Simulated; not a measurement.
# A strain series on LiBr (rocksalt): xy shear, engineering strain (angle)

Rocksalt LiBr, relaxed with r2SCAN, then strained (xy shear, engineering strain (angle); angles, axes as in the cell below) with the atoms relaxed again within the symmetry that is left. The symmetry is Fm-3m (No. 225, cubic); conventional cell a = 5.479 Å, 20.56 Å³ an atom. Li has 6 Br at 2.74 Å; Br has 6 Li at 2.74 Å. Spin-unpolarised throughout; all numbers are computed.

```
CELL_PARAMETERS angstrom
0.00000 2.73957 2.73957
2.73957 0.00000 2.73957
2.73957 2.73957 0.00000
ATOMIC_POSITIONS crystal
Li 0.00000 0.00000 0.00000
Br 0.50000 0.50000 0.50000
```

Gaps are the least over each mesh (PBE 8×8×8, r2SCAN 8×8×8, HSE06 6×6×6 when unstrained) and the special points, which keep their unstrained names; stress is the change from the unstrained cell, compression positive.

```tsv
strain (%)	gap, PBE (eV)	gap, r2SCAN (eV)	gap, HSE06 (eV)	edges, HSE06	xy stress, r2SCAN (GPa)	energy rise, r2SCAN (meV/atom)
-4.0	4.853	5.736	6.070	Γ	+0.85	2.2
0.0	4.985	5.877	6.209	Γ–K (0.20) → Γ	0.00	0.0
+2.5	4.906	5.793	6.126	Γ–K (0.18) → Γ	-0.53	0.9
+4.81	4.822	5.704	6.037	Γ	-1.03	3.2
```

The runs are scalar-relativistic, without spin-orbit coupling.

Where an edge lies off the special points, it is a point of the mesh or the k point where a search put PBE's edge or least direct gap, reused for the other functionals, whose own edges may lie a little apart.

The meshes of the hybrids are coarse, so their gaps aren't converged to the digits shown.

Wall-clock times with 2 atoms in the input: PBE single point (4 runs), 0.95 to 4.2 s each; r2SCAN single point (4 runs), 2.1 to 7.2 s each; HSE06 single point (4 runs), 25 s to 3.2 min each. They ran on 2 to 4 threads of Arm Neoverse V1 or Intel Xeon Platinum 8259CL (Skylake/Cascade Lake), where recorded. The times give a sense of scale, and aren't a controlled comparison. Some hosts were shared, so the times are rough. The program was a development build.
